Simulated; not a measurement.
# Notes on WO$_{2}$

```yaml
crystal:
  lattice:
    - [4.60852, 0.00000, 0.00000]
    - [0.00000, 4.60852, 0.00000]
    - [0.00000, 0.00000, 3.02942]
  atoms:
    - { symbol: W, position: [0.00000, 0.00000, 0.00000] }
    - { symbol: W, position: [0.50000, 0.50000, 0.50000] }
    - { symbol: O, position: [0.30400, 0.30400, 0.00000] }
    - { symbol: O, position: [0.69600, 0.69600, 0.00000] }
    - { symbol: O, position: [0.80400, 0.19600, 0.50000] }
    - { symbol: O, position: [0.19600, 0.80400, 0.50000] }
```

Single point with PBE, collinear spin. Cutoff 420 eV, PAW datasets, 5×5×8 Γ-centred k mesh, fermi-dirac filling (width 0.0859 eV).

The state carries no moments; the state need not be the lowest.

**Question.** Describe some of the short contacts.

**Answer.** W–O at 1.98 Å: least valence density 0.86 e/Å³ and ELF 0.23 there. Both are smooth PAW fields, read partly inside the augmentation spheres.

**Question.** Metal or insulator?

**Answer.** It is a metal, with about 4.2 states/eV a cell as the mean within 0.25 eV of the Fermi level, mostly W d (84 %) and O p (13 %).

**Question.** Which atom feels the largest force, and which way?

**Answer.** The largest is on O5 (and as large on other atoms): 1.74 eV/Å, components (-1.23, 1.23, 0.00). It makes 0° with the line to a nearest neighbour, W2 at 1.98 Å, pointing towards it.

**Question.** What is the formation energy?

**Answer.** -1.58 eV an atom against the elements' usual phases (free molecules for gases, crystals otherwise, with no correction for O₂ or N₂), so it is bound against them; other compounds may still compete. Relaxing would lower it.

Origin: a known structure type with other elements, at an estimated volume, so it need not be a known compound. Caveats: atoms or cell far from equilibrium.

Time and hardware: the run behind this (6 atoms in its input) needed 78 s of wall time on one thread (processor not recorded). The program was a development build.
